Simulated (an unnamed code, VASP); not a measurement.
Two plane-wave programs on CsH

POSCAR

```
CsH
1.0
    3.6594222989      0.0000000000      0.0000000000
    0.0000000000      3.6594222989      0.0000000000
    0.0000000000      0.0000000000      3.8116022122
Cs H
1 1
Direct
    0.0000000000      0.0000000000      0.0000000000
    0.5000000000      0.5000000000      0.5000000000
```

File INCAR.step1:

```
SYSTEM = CsH
  PREC = Accurate
  ENCUT = 520
  EDIFF = 1E-5
  ISMEAR = 0
  SIGMA = 0.01
  LREAL = .FALSE.
  LASPH = .TRUE.
  NELM = 100
  ALGO = Normal
  ISIF = 2
  LWAVE = .TRUE.
  LCHARG = .FALSE.
  NBANDS = 12
  GGA = PE
```

The input INCAR.step2:

```
SYSTEM = CsH
  PREC = Accurate
  ENCUT = 520
  EDIFF = 1E-7
  ISMEAR = 0
  SIGMA = 0.01
  LREAL = .FALSE.
  LASPH = .TRUE.
  NELM = 100
  ALGO = Normal
  ISIF = 2
  LWAVE = .FALSE.
  LCHARG = .FALSE.
  GGA = PE
  LHFCALC = .TRUE.
  HFSCREEN = 0.2079
  PRECFOCK = Normal
  NBANDS = 12
  ISTART = 1
```

File KPOINTS:

```
regular mesh
0
G
  4 4 4
  0 0 0
```

Input for the unnamed code:

```yaml
crystal:
  lattice:
    - [3.6594222989, 0.0, 0.0]
    - [0.0, 3.6594222989, 0.0]
    - [0.0, 0.0, 3.8116022122]
  atoms:
    - { symbol: Cs, position: [0.0, 0.0, 0.0] }
    - { symbol: H, position: [0.5, 0.5, 0.5] }
kpoints:
  mp_grid: { grid: [4, 4, 4] }
  band_path:
    path: [[0.0, 0.0, 0.0], [0.0, 0.5, 0.0], [0.5, 0.5, 0.0], [0.5, 0.5, 0.5]]
    npoints: 1
hamiltonian:
  xc: hse06
scf:
  occupations: { method: fixed }
  n_extra_bands: 4
output:
  forces: true
  stress: true
  eigenvalues: true
```

Change from the starting cell: epitaxial_xy strain -4.0%.

Alike in both runs: task single point; functional HSE06; k mesh 4 × 4 × 4; no spin polarisation.

```csv
,VASP,unnamed code
version,VASP 6.6.1,unnamed code
potentials or method,"VASP PAW PBE potentials, release 64 (Cs_sv, H)","plane waves, PAW"
plane-wave cutoff (eV),520,420
occupations,"gaussian, width 0.01 eV",fixed
valence electrons in the cell,10,10
```

```tsv
	VASP	unnamed code	unnamed code less VASP
gap on the k mesh at the Fermi level (eV)	3.38	3.43	+0.044
pressure (GPa)	1.6	1.6	-0.03
largest component of the traceless stress (GPa)	1.41	1.40	-0.009
```

The unnamed code warned: «stress_exchange_threshold_loose».

Caveats: the k mesh is coarse (spacing up to 0.43 Å⁻¹), so the values aren't converged, least of all with exact exchange; the PAW data sets were made with another functional, which shifts forces and pressure a little (VASP); spin-orbit coupling is left out, which moves the levels of the heavy elements. A k mesh can miss the band edges.

Run times:

- unnamed code: 7.8 s of wall time on 4 threads of an Arm Neoverse V2, started by `dft run input.yaml --threads 4 --pin off --max-ram 3686MiB --backend cpu --events-out ev --progress --plain --runs-dir out`.

Each time is that of a single run on a shared host, so it is rough. A time includes anything else that the run computed. The unnamed code was a development build.
